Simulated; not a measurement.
Levels of theory for WGe2N4 (MoSi2N4-type monolayer)

All numbers come from an electronic-structure code. The cell comes from a prototype generator: it can be a known phase or a hypothetical one. No magnetic order is allowed.

The cell is WGe2N4 as a MoSi2N4-type monolayer; cell and atoms were relaxed with r2SCAN. The sheet's in-plane cell has a = 2.998 Å, b = 2.998 Å (γ = 120.0°), and its outermost atoms lie 7.33 Å apart along the normal. Around W lie 6 N at 2.12 Å and 6 W at 3.00 Å; around N lie 1 Ge at 1.86 Å and 3 W at 2.12 Å; around Ge lie 4 N at 1.83–1.86 Å; around N lie 3 Ge at 1.83 Å.

```yaml
crystal:
  lattice:
    - [2.99804, 0.00000, 0.00000]
    - [-1.49902, 2.59638, 0.00000]
    - [0.00000, 0.00000, 38.60810]
  atoms:
    - { symbol: W, position: [0.00000, 0.00000, 0.33672] }
    - { symbol: N, position: [0.33333, 0.66667, 0.36824] }
    - { symbol: N, position: [0.33333, 0.66667, 0.30519] }
    - { symbol: Ge, position: [0.33333, 0.66667, 0.41629] }
    - { symbol: Ge, position: [0.33333, 0.66667, 0.25714] }
    - { symbol: N, position: [0.66667, 0.33333, 0.43162] }
    - { symbol: N, position: [0.66667, 0.33333, 0.24182] }
```
Periodic in the plane only; c spans the vacuum.

Relaxed lattice by functional, symmetry kept:

| functional | k mesh | a (Å) | thickness (Å) |
| --- | --- | --- | --- |
| PBE | 12×12×1 | 3.022 | 7.42 |
| r2SCAN | 12×12×1 | 2.998 | 7.33 |

Gaps on the r2SCAN cell, each the least over its mesh and the special points:

| level | k mesh | gap (eV) | kind | edges | least direct gap (eV) | rough cost |
| --- | --- | --- | --- | --- | --- | --- |
| PBE+SOC | 12×12×1 | 1.32 | indirect | Γ–M (0.12) → K | 1.69 | 4 core-minutes |
| r2SCAN | 12×12×1 | 1.39 | indirect | Γ–M (0.12) → K | 2.04 | 70 core-seconds |
| HSE06 | 6×6×1 | 1.73 | indirect | Γ → K | 2.40 | 8 core-minutes |
| PBE0 | 6×6×1 | 2.38 | indirect | Γ → K | 3.06 | 7 core-minutes |

Wave cutoffs: 420 eV, 500 eV (r2SCAN).
Points off the special ones are mesh points or PBE's searched band edges, reused at the other levels. PBE's own run along the path (1.34 eV) came before the search for the edges and missed one, so it isn't listed.
Costs come from shared machines and give only the order. The runs had 4 threads of Arm Neoverse V2, with other jobs on the host.

The HSE06 gap is indirect, 1.73 eV (Γ to K), below the direct gap of 2.40 eV at K.

All these functionals give a gap of the same kind, indirect.

Only the levels marked +SOC include spin-orbit coupling.

The meshes of the hybrids are coarse, so their gaps aren't converged to the digits shown.
